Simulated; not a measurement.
**Structure optimisation: potassium, omega (AlB2-type)**

The calculation used DFT, BLYP, plane waves (420 eV) with PAW, scalar-relativistic. The PAW files were generated under PBE, with cores re-solved for the functional.

k-point mesh 5×5×7, Fermi-Dirac smearing 0.1 eV, no spin polarisation. Cell and atoms relax.

Starting structure:

```
K
1.0
     7.38674    0.00000    0.00000
    -3.69337    6.39711    0.00000
     0.00000    0.00000    4.52807
K
3
Direct
  0.00000 0.00000 0.00000
  0.33333 0.66667 0.50000
  0.66667 0.33333 0.50000
```

Q: The pressure at the start is 0.3 GPa. By how much does the volume change?

A: From 71.32 to 76.58 Å³ per atom, 7.4 %. The final cell has a = 7.625 Å, c = 4.563 Å (c/a = 0.598).

Q: How much energy does the relaxation gain?

A: 4.6 meV per atom.

Cost: the BLYP relaxation behind this (3 atoms in its input) took 8.8 s of wall time on 2 threads (processor not recorded). The program was a development build.
